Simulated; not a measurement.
Is this CoSi₆Ru₅ structure stable?

It was reached by relaxing an invented guess, and it needn't be the stable form of this composition.

These are results of an electronic-structure code, DFT PBE, scalar-relativistic, plane waves, PAW, not measurements. Cutoff 420 eV, Γ-centred 12×12×4 mesh (12-atom cell), Gaussian smearing of 0.10 eV, no spin polarisation.

```yaml
crystal:
  lattice:
    - [2.92695, 0.00000, 0.00000]
    - [0.00000, 2.92695, 0.00000]
    - [0.00000, 0.00000, 17.30666]
  atoms:
    - { symbol: Co, position: [0.00000, 0.00000, 0.50000] }
    - { symbol: Si, position: [0.50000, 0.50000, 0.74526] }
    - { symbol: Si, position: [0.50000, 0.50000, 0.91500] }
    - { symbol: Si, position: [0.50000, 0.50000, 0.08500] }
    - { symbol: Si, position: [0.50000, 0.50000, 0.25474] }
    - { symbol: Si, position: [0.50000, 0.50000, 0.42489] }
    - { symbol: Si, position: [0.50000, 0.50000, 0.57511] }
    - { symbol: Ru, position: [0.00000, 0.00000, 0.65982] }
    - { symbol: Ru, position: [0.00000, 0.00000, 0.83007] }
    - { symbol: Ru, position: [0.00000, 0.00000, 0.00000] }
    - { symbol: Ru, position: [0.00000, 0.00000, 0.16993] }
    - { symbol: Ru, position: [0.00000, 0.00000, 0.34018] }
```

Formation energies are uncorrected and refer to the elements' standard structures at the same level.

Question: These tests were run: energy against the elements; random kick, then relaxation without symmetry; phonons at Γ; elastic tensor. What do they show?

Answer:

```json
{"test": "energy against the elements", "result": "−0.58 eV/atom"}
{"test": "random kick, then relaxation without symmetry", "result": "returns"}
{"test": "phonons at Γ", "result": "lowest optical mode 55 cm⁻¹"}
{"test": "elastic tensor", "result": "least eigenvalue 67 GPa"}
```

It fails none of these tests. Other phases of the system weren't compared here, so this isn't yet thermodynamic stability. Phonons away from Γ weren't computed.

Trial moments died out on the coarse mesh, so the last step has no spin; another magnetic start might hold. The kick test ran on a coarse mesh. The run for the phonons used a 12×12×4 k mesh and Fermi–Dirac smearing of 0.15 eV. The run for the elastic tensor used a 12×12×4 k mesh and Fermi–Dirac smearing of 0.15 eV.

Wall-clock times, where recorded: PBE single point (12 atoms), 8.2 s; PBE cell relaxation (2 runs, 12 atoms), 53 to 91 s each; PBE phonon run, 16 min; PBE elastic-constant run (12 atoms), 22 min. They ran on 4 threads of Arm Neoverse V1. Launch command: `dft run input.yaml --threads 4 --pin off --max-ram 8192MiB --backend cpu --events-out ev --progress --plain --runs-dir out`. This isn't a like-for-like benchmark. The hosts were shared, so the times are rough. The program was a development build.
